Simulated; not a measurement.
## Formation energy of ZrSi in the CrB-type structure

Method: PBE, scalar-relativistic; no spin polarisation; PAW, 420 eV, 10×10×10 k-mesh, Gaussian smearing of 0.05 eV. The datasets are the program's generated set soft_2.

The start was a prototype's sites filled with these elements; the Crystallography Open Database holds the compound in this structure.

The structure is orthorhombic, space group Cmcm (No. 63). The conventional cell has a = 3.777 Å, b = 9.961 Å, c = 3.766 Å, α = 90.00°, β = 90.00°, γ = 90.00°. Around Zr (site symmetry m2m) lie 7 Si at 2.75 to 2.92 Å. Around Si (site symmetry m2m) lie 2 Si at 2.45 Å and 5 Zr at 2.75 Å. (Shells end 15 % past the nearest neighbour.)

The elements were computed in their standard states with the same datasets, cutoff and functional. Total energies depend on the potentials used, so only differences within one code and one set of settings carry meaning.

Energy of the relaxed cell (4 atoms, smearing extrapolated to zero): -9643.073 eV. Elements, in eV/atom: Zr -4183.837, Si -635.810.

**Question.** What is the formation energy?

**Answer.** [-9643.073 − (2 × -4183.837 + 2 × -635.810)] / 4 = -0.94 eV/atom, or -91 kJ per mole of atoms.

The value is for 0 K, without zero-point energy. A negative value shows stability against the elements alone, not against other compounds or structures.

Cost: the PBE single point behind this (4 atoms in its input) needed 85 s on 2 threads of Arm Neoverse N1, with a peak memory of 0.85 GiB. The command was `dft run input.yaml --threads 2 --pin off --max-ram 2662MiB --backend cpu --events-out ev --progress --plain --runs-dir out`. The host was shared, so the time is rough. The program was a development build.
